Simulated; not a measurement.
# HfSn$_{3}$Se$_{8}$ (C2/m) at 3 levels of theory

One geometry, relaxed with PBE; plane waves with PAW potentials, scalar-relativistic. No spin polarisation. Gaps are the least over mesh and band path; pressure is positive in compression.

```cif
data_structure
_symmetry_space_group_name_H-M 'C2/m'
_symmetry_Int_Tables_number 12
_cell_length_a 13.3583
_cell_length_b 7.7119
_cell_length_c 9.7493
_cell_angle_alpha 90.000
_cell_angle_beta 133.172
_cell_angle_gamma 90.000
_cell_volume 732.48
loop_
_atom_site_label
_atom_site_type_symbol
_atom_site_symmetry_multiplicity
_atom_site_Wyckoff_symbol
_atom_site_fract_x
_atom_site_fract_y
_atom_site_fract_z
_atom_site_occupancy
Hf1 Hf 2 a 0.00000 0.00000 0.00000 1
Sn1 Sn 4 e 0.25000 0.75000 0.00000 1
Sn2 Sn 2 b 0.00000 0.50000 0.00000 1
Se1 Se 8 j 0.53049 0.74601 0.22502 1
Se2 Se 4 i 0.27633 0.00000 0.22463 1
Se3 Se 4 i 0.27783 0.50000 0.22273 1
```

```csv
level,cutoff (eV),k mesh,gap (eV),pressure (GPa)
PBE,420,6×6×6,0.25,0.0
r2SCAN,500,6×6×6,0.51,-1.6
PBEsol,420,6×6×6,0.19,-2.3
```

Spin-orbit coupling matters for the bands of heavy elements and is left out. The cell holds layers, chains or molecules and no dispersion correction was added, so their binding is poorly described.

The cell was found from a structure generator's guess, not taken from experiment.

Wall-clock times with 12 atoms in the input, where recorded: PBE cell relaxation, 1.8 min; PBE single point, 3.5 min; PBEsol single point, 3.7 min; r2SCAN single point, 5.7 min. They ran on 4 threads of Intel Xeon Platinum 8259CL (Skylake/Cascade Lake). This isn't a like-for-like benchmark. The hosts were shared, so the times are rough. The program was a development build.
